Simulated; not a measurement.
All numbers below come from DFT PBE, scalar-relativistic, plane waves, PAW. Settings: cutoff 420 eV, Γ-centred meshes spaced at most about 0.3 Å⁻¹, and about 0.25 Å⁻¹ or finer for metals (2π included), Gaussian smearing. No spin polarisation in the final relaxations.

These are static total energies at zero pressure. All come from trial cells, and lower structures may exist.

Question: Which of these relaxed structures of Si2Sn3 is the lowest in energy?
A.

```
CELL_PARAMETERS angstrom
1.89048 1.09147 9.73432
-1.89048 1.09147 9.73432
0.00000 -2.18293 9.73432
ATOMIC_POSITIONS crystal
Si 0.18430 0.18430 0.18430
Si 0.81570 0.81570 0.81570
Sn 0.41426 0.41426 0.41426
Sn 0.00000 0.00000 0.00000
Sn 0.58574 0.58574 0.58574
```

B.

```
CELL_PARAMETERS angstrom
3.10932 0.00000 0.00000
-1.55466 2.69275 0.00000
0.00000 0.00000 14.18647
ATOMIC_POSITIONS crystal
Si 0.00000 0.00000 0.58416
Si 0.00000 0.00000 0.41584
Sn 0.00000 0.00000 0.77876
Sn 0.00000 0.00000 0.00000
Sn 0.00000 0.00000 0.22124
```

C.

```
CELL_PARAMETERS angstrom
3.65098 0.00000 0.00000
-1.82549 3.16184 0.00000
0.00000 0.00000 21.19492
ATOMIC_POSITIONS crystal
Si 0.33333 0.66667 0.66477
Si 0.33333 0.66667 0.28470
Si 0.66667 0.33333 0.71530
Si 0.66667 0.33333 0.33523
Sn 0.33333 0.66667 0.81805
Sn 0.33333 0.66667 0.06001
Sn 0.33333 0.66667 0.43709
Sn 0.66667 0.33333 0.93999
Sn 0.66667 0.33333 0.18195
Sn 0.66667 0.33333 0.56291
```

Answer: A. It has space group R-3m (No. 166); the next, C, with space group P-3m1 (No. 164), lies 15 meV/atom higher. Counting Si atoms around Sn (those within 1.25 times the shortest such distance or 1.15 times the sum of covalent radii; the shortest distance is added where it is long for a bond; a slash parts the counts of unlike sites), the lowest has Sn 3 from 3.0 Å/6+2 from 4.9 Å and the next has Sn 1 from 4.8 Å/4 from 3.0 Å. Even the lowest lies +0.19 eV/atom against the elements.

Cells relaxed within their symmetry can be saddle points. Some candidate types were left out of the draw beforehand, so a known form may be missing.

Time and hardware: 3 of the runs behind this (PBE cell relaxation; inputs of 5 to 10 atoms) needed 4.1 to 9 min of wall time each, on one thread of Intel Xeon at 2.5 GHz (Skylake/Cascade Lake). Launch command: `dft run input.yaml --threads 1 --pin off --max-ram 2560MiB --backend cpu --events-out ev --progress --plain --runs-dir out`. The hosts were shared, so the times are rough. The program was a development build.
